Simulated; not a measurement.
What DFT gives for Ca3GeO

```xyz
10
Lattice="0.0000 6.7474 0.0000 6.7474 0.0000 0.0000 3.3737 3.3737 -4.7712" Properties=species:S:1:pos:R:3 pbc="T T T"
Ca    3.2509    3.3737   -2.3856
Ca    6.8702    6.7474   -2.3856
Ca    5.0606    5.0606   -4.6345
Ca    5.0606    1.6869   -0.1367
Ca    5.0606    5.0606   -0.1367
Ca    5.0606    8.4343   -4.6345
Ge    6.8236    3.3737   -2.3856
Ge    3.2975    6.7474   -2.3856
O     0.0000    0.0000    0.0000
O     3.3737    3.3737    0.0000
```

The numbers come from plane-wave PAW DFT: r2SCAN, no spin polarisation, 500 eV, 6×6×6 Γ-centred k points, fermi-dirac occupations (width 0.0546 eV). Nothing was relaxed.

Problem. Describe some of the short contacts.

Solution. Ca–O at 2.39 Å: least valence density 0.26 e/Å³ and ELF 0.08 there, a closed-shell (ionic or weak) contact. Ge–Ca at 3.17 Å: least valence density 0.13 e/Å³ and ELF 0.18 there, a closed-shell (ionic or weak) contact. These are pseudo-fields; inside the PAW spheres they differ from the all-electron ones.

Problem. Which element gives electrons and which takes them?

Solution. Bader charges in e: Ca +1.37, Ge -2.56, O -1.57. In the mean Ca gives up most and Ge takes most.

Problem. What does the stress say?

Solution. The pressure is -2.5 GPa (compression positive), so with the atoms held at these fractions the cell would first shrink.

Problem. Is it stable against the elements?

Solution. -1.73 eV an atom against the elements' usual phases (free molecules for gases, crystals otherwise, with no correction for O₂ or N₂), so it is bound against them; other compounds may still compete. Relaxing would lower it.

Problem. Where is the largest force?

Solution. The largest is on Ge7 (and as large on other atoms): 0.31 eV/Å, components (-0.31, 0.00, 0.00). It makes 180° with the line to a nearest neighbour, Ca1 at 3.17 Å, pointing away from it.

Problem. What is the band gap?

Solution. The gap is 0.34 eV, direct at the points sampled.

Origin: a known structure type with other elements, at an estimated volume, so it need not be a known compound.

Timing: the run behind this (10 atoms in its input) took 3.4 min of wall time on one thread (processor not recorded). The program was a development build.
